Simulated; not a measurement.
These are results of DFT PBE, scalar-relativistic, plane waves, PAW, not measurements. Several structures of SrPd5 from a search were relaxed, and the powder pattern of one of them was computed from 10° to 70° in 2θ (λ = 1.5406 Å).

Cu Kα1 powder pattern (kinematic, no thermal factors).
```tsv
2θ (°)	relative intensity
16.64	75
22.61	15
29.86	15
33.65	9
34.38	91
34.39	24
38.44	34
40.34	72
41.56	100
44.47	45
46.18	25
48.88	25
49.92	4
51.47	3
55.00	3
58.83	4
61.59	31
61.60	4
62.03	9
63.38	9
64.30	7
68.65	23
```

Question: Which structure gives it?
A. Space group F-43m (No. 216), cubic, a = 7.628 Å. Sr has 16 Pd at 3.16–3.30 Å; around Pd on a site of symmetry 3m lie 6 Pd at 2.68–2.71 Å, 3 Pd at 3.16 Å and 3 Sr at 3.16 Å; Pd on a site of symmetry -43m has 12 Pd at 3.16 Å and 4 Sr at 3.30 Å.
B. Space group R-3m (No. 166), trigonal, a = 5.211 Å, c = 15.966 Å. Sr is surrounded by 6 Pd at 3.06 Å and 6 Pd at 3.30 Å; Pd on a site of symmetry 2/m has 4 Pd at 2.61 Å, 4 Pd at 2.92 Å and 2 Sr at 3.06 Å; around Pd on a site of symmetry 3m lie 1 Pd at 2.63 Å, 6 Pd at 2.92 Å and 3 Sr at 3.30 Å.
C. Space group P6/mmm (No. 191), hexagonal, a = 5.460 Å, c = 4.434 Å. Sr has 6 Pd at 3.15 Å and 12 Pd at 3.52 Å; around Pd on a site of symmetry -6m2 lie 6 Pd at 2.72 Å, 3 Sr at 3.15 Å and 3 Pd at 3.15 Å; around Pd on a site of symmetry mmm lie 8 Pd at 2.72–2.73 Å and 4 Sr at 3.52 Å.

Answer: B. Its strongest line, at 2θ = 41.56°, has d = λ/(2 sin θ) = 2.171 Å and is the (2 0 2) reflection of the conventional R-3m cell with a = 5.211 Å, c = 15.966 Å. The others have their strongest lines at 38.7° (P6/mmm); 39.1° (F-43m). In energy it lies 327 meV/atom above the lowest of those shown.

These are computed cells and needn't be stable.

Cost: 3 of the runs behind this (PBE cell relaxation; inputs of 6 atoms) took 62 s to 2.1 min of wall time each, on one thread of Intel Xeon at 2.5 GHz (Skylake/Cascade Lake). Launch command: `dft run input.yaml --threads 1 --pin off --max-ram 2560MiB --backend cpu --events-out ev --progress --plain --runs-dir out`. The hosts were shared, so the times are rough. The program was a development build.
